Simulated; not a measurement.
# Two states of Ca$_{2}$CuBr$_{2}$O$_{2}$

```xyz
7
Lattice="0.0652 3.6277 0.0476 3.7780 0.0652 -0.0404 2.0116 1.7404 -8.8140" Properties=species:S:1:pos:R:3 pbc="T T T"
Cu    3.6797    0.1289   -0.0817
O     2.0861    3.4559   -8.7584
O     4.0939    5.3643   -8.7031
Ca    1.8874    1.8398   -1.6533
Ca    3.9477    3.5053   -7.1978
Br    1.9580    1.6993   -5.8131
Br    3.7990    3.6372   -2.8765
```

Level: r2SCAN, with U_eff = 2.14 eV on Cu d (all-electron-ortho-atomic projectors); 500 eV; 5×5×2 (shifted by 0, 0, 0.5 steps) mesh; fermi-dirac occupations (width 0.1 eV); the program, fixed geometry.

State A: Cu1 up (collinear spin). State B: no moments (collinear spin).

Task: Which state is lower, and how do they differ?

Result: They are level within 1 meV an atom.

| state | free energy (meV/atom) | largest moment in a small sphere (μB) | net moment (μB/cell) | gap on mesh (eV) | pressure (GPa) | largest force (eV/Å) |
| --- | --- | --- | --- | --- | --- | --- |
| A | 0.0 | 0.43 | 0.67 | metal | 12.9 | 7.34 |
| B | 0.2 | 0.00 | 0.00 | metal | 12.6 | 7.57 |

Origin: a strained cell with displaced atoms, so it need not be a known compound. Caveats: the k mesh is coarse if the cell is a metal; atoms or cell far from equilibrium; an odd electron count with no moments left, so an order that this cell can't hold may lie lower.

Timing: of two timed runs behind this (inputs of 7 atoms), the shorter took 4.4 min of wall time and the longer 6.1 min, on one thread (processor not recorded). The program was a development build.
